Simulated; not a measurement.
What DFT gives for ScC

```
CELL_PARAMETERS angstrom
0.00000 2.34180 2.34180
2.34180 0.00000 2.34180
2.34180 2.34180 0.00000
ATOMIC_POSITIONS crystal
C 0.00000 0.00000 0.00000
Sc 0.50000 0.50000 0.50000
```

The numbers come from plane-wave PAW DFT: r2SCAN, no spin polarisation, 500 eV, 12×12×12 Γ-centred k points, fermi-dirac occupations (width 0.1 eV). Nothing was relaxed.

(1) Describe some of the short contacts.

(2) Is there a gap?

(3) Is the cell too large or too small?

Origin: a known structure type with other elements, at an estimated volume, so it need not be a known compound. Caveats: many states at the Fermi level without spin polarisation, so a magnetic state may lie lower.

## Answers

(1) C–Sc at 2.34 Å: least valence density 0.35 e/Å³ and ELF 0.22 there. These are pseudo-fields; inside the PAW spheres they differ from the all-electron ones.

(2) It is a metal, with about 1.4 states/eV a cell as the mean within 0.25 eV of the Fermi level, mostly C p (66 %) and Sc d (31 %).

(3) The pressure is -0.4 GPa (compression positive), so with the atoms held at these fractions the cell is close to zero pressure.

Timing: the run behind this (2 atoms in its input) took 12 s of wall time on one thread (processor not recorded). The program was a development build.
